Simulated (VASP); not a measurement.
# Si in VASP: one cell, several levels of theory, part 2 of 2

VASP 6.6.1, plane waves, PAW.

### 3 r2SCAN

The input, INCAR:

```
ENCUT = 520.000000
SIGMA = 0.010000
EDIFF = 1.00e-07
ALGO = Normal
METAGGA = R2SCAN
PREC = Accurate
IBRION = -1
ISIF = 2
ISMEAR = 0
NBANDS = 11
NELM = 120
NSW = 0
LASPH = .TRUE.
LCHARG = .FALSE.
LWAVE = .FALSE.
LREAL = .FALSE.
```

The input, KPOINTS:

```
KPOINTS created by Atomic Simulation Environment
0
Gamma
8 8 8
0 0 0
```

The input, KPOINTS_OPT:

```
special points
7
Reciprocal
0.0000000000 0.0000000000 0.0000000000 1
0.5000000000 0.0000000000 0.5000000000 1
0.6250000000 0.2500000000 0.6250000000 1
0.3750000000 0.3750000000 0.7500000000 1
0.5000000000 0.5000000000 0.5000000000 1
0.5000000000 0.2500000000 0.7500000000 1
0.0000000000 0.4218750000 0.4218750000 1
```

The input, POSCAR:

```
Si
 1.0000000000000000
     0.0000000000000000    2.7085083012000002    2.7085083012000002
     2.7085083012000002    0.0000000000000000    2.7085083012000002
     2.7085083012000002    2.7085083012000002    0.0000000000000000
 Si
   2
Cartesian
  0.0000000000000000  0.0000000000000000  0.0000000000000000
  1.3542541506000001  1.3542541506000001  1.3542541506000001
```

Run with:

```
> mpirun -np 1 vasp_std
```

Printed to the terminal (iteration lines stand in OSZICAR):

```text
POSCAR found type information on POSCAR Si
 POSCAR found :  1 types and       2 ions
 -----------------------------------------------------------------------------
|                                                                             |
|                                                                             |
|     You enforced a specific xc type in the INCAR file but a different       |
|     I HOPE YOU KNOW WHAT YOU ARE DOING!                                     |
|                                                                             |
 -----------------------------------------------------------------------------

 LDA part: xc-table for (None), standard interpolation
 POSCAR, INCAR and KPOINTS ok, starting setup
 FFT: planning ... GRIDC
 FFT: planning ... GRID_SOFT
 FFT: planning ... GRID
 WAVECAR not read
 entering main loop
 Start KPOINTS_OPT (optional k-point list driver)
k-point batch [1-7\7]
```

OSZICAR:

```text
N       E                     dE             d eps       ncg     rms          rms(c)
DAV:   1    -0.153012537649E+01   -0.15301E+01   -0.31426E+03   638   0.566E+02
DAV:   2    -0.182081523887E+02   -0.16678E+02   -0.16041E+02   833   0.846E+01
DAV:   3    -0.187082157883E+02   -0.50006E+00   -0.49889E+00   799   0.124E+01
DAV:   4    -0.187117653588E+02   -0.35496E-02   -0.35491E-02   760   0.132E+00
DAV:   5    -0.187117957594E+02   -0.30401E-04   -0.30400E-04   813   0.113E-01    0.610E+00
DAV:   6    -0.175493717733E+02    0.11624E+01   -0.13586E-01   718   0.216E+00    0.420E+00
DAV:   7    -0.175460547377E+02    0.33170E-02   -0.15149E-01   674   0.189E+00    0.313E-01
DAV:   8    -0.175450834015E+02    0.97134E-03   -0.58885E-03   731   0.426E-01    0.411E-01
DAV:   9    -0.175452174626E+02   -0.13406E-03   -0.31514E-04   748   0.141E-01    0.342E-02
DAV:  10    -0.175452288128E+02   -0.11350E-04   -0.59331E-06   768   0.175E-02    0.108E-02
DAV:  11    -0.175452328733E+02   -0.40604E-05   -0.13316E-06   735   0.778E-03    0.280E-03
DAV:  12    -0.175452327829E+02    0.90327E-07   -0.51260E-08   494   0.149E-03
   1 F= -.17545233E+02 E0= -.17545233E+02  d E =-.254348E-33
       N       E                     dE             ncg
DAV:   1     0.553577650814E+03   -0.14912E+04      154
DAV:   2     0.445067665584E+03   -0.10851E+03      208
DAV:   3     0.442289418437E+03   -0.27782E+01      187
DAV:   4     0.442269237361E+03   -0.20181E-01      216
DAV:   5     0.442269068601E+03   -0.16876E-03      192
DAV:   6     0.442269066742E+03   -0.18589E-05      208
DAV:   7     0.442269066713E+03   -0.29062E-07      189
```

From OUTCAR:

```text
k-points           NKPTS =     29   k-points in BZ     NKDIM =     29   number of bands    NBANDS=     11

   NELECT =       8.0000    total number of electrons

   dimension x,y,z NGX =    28 NGY =   28 NGZ =   28
   dimension x,y,z NGXF=    56 NGYF=   56 NGZF=   56

  energy-cutoff  :      520.00
  volume of cell :       39.74
      direct lattice vectors                 reciprocal lattice vectors
     0.000000000  2.708508301  2.708508301    -0.184603459  0.184603459  0.184603459
     2.708508301  0.000000000  2.708508301     0.184603459 -0.184603459  0.184603459
     2.708508301  2.708508301  0.000000000     0.184603459  0.184603459 -0.184603459

 k-points in reciprocal lattice and weights: KPOINTS created by Atomic Simulation Env
   0.00000000  0.00000000  0.00000000       0.002
   0.12500000  0.00000000  0.00000000       0.016
   0.25000000  0.00000000  0.00000000       0.016
   0.37500000  0.00000000  0.00000000       0.016
   0.50000000  0.00000000  0.00000000       0.008
   0.12500000  0.12500000  0.00000000       0.012
   0.25000000  0.12500000  0.00000000       0.047
   0.37500000  0.12500000  0.00000000       0.047
[... 21 more k-points ...]

 E-fermi :   5.8982

 k-point     1 :       0.0000    0.0000    0.0000
  band No.  band energies     occupation
      1      -6.7641      2.00000
      2       5.8164      2.00000
      3       5.8164      2.00000
      4       5.8164      2.00000
      5       8.5780      0.00000
      6       8.5780      0.00000
      7       8.5780      0.00000
      8       9.8998      0.00000
      9      13.9457      0.00000
     10      13.9457      0.00000
     11      14.5551      0.00000

 k-point     2 :       0.1250    0.0000    0.0000
  band No.  band energies     occupation
      1      -6.5478      2.00000
      2       4.1768      2.00000
      3       5.5089      2.00000
      4       5.5089      2.00000
      5       8.6395      0.00000
      6       9.0309      0.00000
      7       9.0309      0.00000
      8      11.1798      0.00000
      9      13.4645      0.00000
     10      13.4645      0.00000
     11      15.3502      0.00000

 k-point     3 :       0.2500    0.0000    0.0000
  band No.  band energies     occupation
      1      -5.9168      2.00000
      2       1.7304      2.00000
      3       5.0064      2.00000
      4       5.0064      2.00000
      5       8.2142      0.00000
      6       9.5820      0.00000
      7       9.5820      0.00000
      8      13.4449      0.00000
      9      13.4470      0.00000
     10      13.4470      0.00000
     11      15.5540      0.00000

 k-point     4 :       0.3750    0.0000    0.0000
  band No.  band energies     occupation
      1      -4.9692      2.00000
      2      -0.4049      2.00000
      3       4.6563      2.00000
      4       4.6563      2.00000
      5       7.8581      0.00000
      6       9.5194      0.00000
      7       9.5194      0.00000
      8      14.3383      0.00000
      9      14.9398      0.00000
     10      14.9398      0.00000
     11      16.3667      0.00000

 k-point     5 :       0.5000    0.0000    0.0000
  band No.  band energies     occupation
      1      -4.2915      2.00000
      2      -1.4887      2.00000
      3       4.5364      2.00000
      4       4.5364      2.00000
      5       7.7309      0.00000
      6       9.4002      0.00000
      7       9.4002      0.00000
      8      14.1696      0.00000
      9      16.9994      0.00000
     10      16.9994      0.00000
     11      18.0209      0.00000

 k-point     6 :       0.1250    0.1250    0.0000
  band No.  band energies     occupation
      1      -6.4750      2.00000
      2       4.4878      2.00000
      3       4.9599      2.00000
      4       4.9599      2.00000
      5       8.0328      0.00000
      6       9.7966      0.00000
      7       9.7966      0.00000
      8      10.8346      0.00000
      9      12.7904      0.00000
     10      14.2689      0.00000
     11      15.6617      0.00000

 k-point     7 :       0.2500    0.1250    0.0000
  band No.  band energies     occupation
      1      -5.9783      2.00000
      2       2.4819      2.00000
      3       4.4147      2.00000
      4       4.5275      2.00000
      5       8.1953      0.00000
      6       9.9178      0.00000
      7      10.6130      0.00000
      8      10.9398      0.00000
      9      14.0141      0.00000
     10      14.4740      0.00000
     11      16.6402      0.00000

 k-point     8 :       0.3750    0.1250    0.0000
  band No.  band energies     occupation
      1      -5.1144      2.00000
      2       0.3000      2.00000
      3       3.9100      2.00000
      4       4.1277      2.00000
      5       8.3438      0.00000
      6       9.8152      0.00000
      7      10.6002      0.00000
      8      11.7084      0.00000
      9      15.7101      0.00000
     10      15.8615      0.00000
     11      16.6213      0.00000

 k-point     9 :       0.5000    0.1250    0.0000
  band No.  band energies     occupation
      1      -4.1997      2.00000
      2      -1.2518      2.00000
      3       3.4380      2.00000
      4       4.1519      2.00000
      5       8.3160      0.00000
      6       9.6662      0.00000
      7      10.2098      0.00000
      8      13.7414      0.00000
      9      15.4682      0.00000
     10      16.9512      0.00000
     11      18.2015      0.00000

 k-point    10 :      -0.3750    0.1250    0.0000
  band No.  band energies     occupation
      1      -4.4597      2.00000
      2      -0.8584      2.00000
      3       3.2426      2.00000
      4       4.4662      2.00000
      5       8.5124      0.00000
      6       9.7623      0.00000
      7       9.9647      0.00000
      8      14.3670      0.00000
      9      14.4298      0.00000
     10      15.7015      0.00000
     11      17.8032      0.00000

 k-point    11 :      -0.2500    0.1250    0.0000
  band No.  band energies     occupation
      1      -5.4392      2.00000
      2       0.9983      2.00000
      3       3.3964      2.00000
      4       4.9892      2.00000
      5       8.8948      0.00000
      6       9.7669      0.00000
      7       9.9933      0.00000
      8      12.6684      0.00000
      9      12.6906      0.00000
     10      16.4268      0.00000
     11      16.6388      0.00000

 k-point    12 :      -0.1250    0.1250    0.0000
  band No.  band energies     occupation
      1      -6.1916      2.00000
      2       3.0517      2.00000
      3       4.1046      2.00000
      4       5.5022      2.00000
      5       9.1781      0.00000
      6       9.2147      0.00000
      7       9.4781      0.00000
      8      11.9308      0.00000
      9      12.5373      0.00000
     10      14.4148      0.00000
     11      16.3946      0.00000

 k-point    13 :       0.2500    0.2500    0.0000
  band No.  band energies     occupation
      1      -5.6175      2.00000
      2       2.2017      2.00000
      3       3.8075      2.00000
      4       3.8075      2.00000
      5       7.1427      0.00000
      6       9.2680      0.00000
      7      12.0007      0.00000
      8      12.0007      0.00000
      9      14.6820      0.00000
     10      15.2368      0.00000
     11      18.1351      0.00000

 k-point    14 :       0.3750    0.2500    0.0000
  band No.  band energies     occupation
      1      -4.8647      2.00000
      2       0.6841      2.00000
      3       3.0055      2.00000
      4       3.4684      2.00000
      5       7.3772      0.00000
      6       9.0074      0.00000
      7      12.3138      0.00000
      8      12.5363      0.00000
      9      16.3858      0.00000
     10      16.8976      0.00000
     11      18.3231      0.00000

 k-point    15 :       0.5000    0.2500    0.0000
  band No.  band energies     occupation
      1      -3.8817      2.00000
      2      -0.8527      2.00000
      3       2.1092      2.00000
      4       3.4705      2.00000
      5       7.5669      0.00000
      6      10.6278      0.00000
      7      12.0849      0.00000
      8      12.1517      0.00000
      9      16.8009      0.00000
     10      17.0306      0.00000
     11      18.7624      0.00000

 k-point    16 :      -0.3750    0.2500    0.0000
  band No.  band energies     occupation
      1      -3.6643      2.00000
      2      -1.1287      2.00000
      3       1.6265      2.00000
      4       3.8080      2.00000
      5       7.9139      0.00000
      6      11.6879      0.00000
      7      11.7449      0.00000
      8      13.3244      0.00000
      9      14.3062      0.00000
     10      14.5104      0.00000
     11      19.2339      0.00000

[... the tables of k-points 17 to 29 left out ...]

  Total        0.3149518      0.3149518      0.3149518      0.0000000     -0.0000000      0.0000000
  in kB       12.6979648     12.6979648     12.6979648      0.0000000     -0.0000000      0.0000000
  external PRESSURE =      12.6979648 kB  Pullay stress =       0.0000000 kB

 POSITION                                       TOTAL-FORCE (eV/Angst)
 -----------------------------------------------------------------------------------
      0.00000      0.00000      0.00000        -0.000000     -0.000000     -0.000000
      1.35425      1.35425      1.35425         0.000000      0.000000      0.000000
 -----------------------------------------------------------------------------------
    total drift:                                0.000000      0.000000     -0.000000

  FREE ENERGIE OF THE ION-ELECTRON SYSTEM (eV)
  ---------------------------------------------------
  free  energy   TOTEN  =       -17.5452327829 eV

  energy  without entropy=      -17.5452327829  energy(sigma->0) =      -17.54523278
```

Hardware: 1 MPI rank of Intel Xeon Platinum 8488C, shared host.

The levels at the points of KPOINTS_OPT are read from vasprun.xml.

Near the gap, in eV above the top of the last filled band v; c is the band after it:

| point | v−1 | v | c | c+1 |
| --- | --- | --- | --- | --- |
| Γ | 0.00 | 0.00 | 2.76 | 2.76 |
| X | -3.03 | -3.03 | 0.91 | 0.91 |
| U | -4.53 | -2.58 | 1.42 | 4.48 |
| K | -4.53 | -2.58 | 1.42 | 4.48 |
| L | -1.28 | -1.28 | 1.91 | 3.58 |
| W | -4.06 | -4.06 | 4.60 | 4.60 |

The r2SCAN gap is 0.76 eV and indirect (Γ to (0.00, 0.42, 0.42)), with 2.76 eV as the least direct one. Pressure: 1.27 GPa; the forces vanish within 0.01 eV/Å.

### 4 What came out

What follows sums up all 2 parts.

```
 level  gap (eV)  pressure (GPa)  unnamed: gap (eV)  unnamed: pressure (GPa)
   PBE      0.56            2.70              0.56                    2.78
r2SCAN      0.76            1.27              0.74                    1.51
```

**Reading.** The gap spans 0.56 eV (PBE) to 0.76 eV (r2SCAN). The pressure is highest with PBE (2.7 GPa) and lowest with r2SCAN (1.3 GPa), which orders the cells that they would relax to. The two programs agree on the gap within 0.03 eV, far less than the spread between functionals. The two codes have different PAW datasets and cutoffs.

Wall times with 2 atoms in the input: PBE single point, 14 s; r2SCAN single point, 37 s. They ran on one MPI rank of Intel Xeon Platinum 8488C. Each time covers all that its run computed. The machines were shared with other jobs.
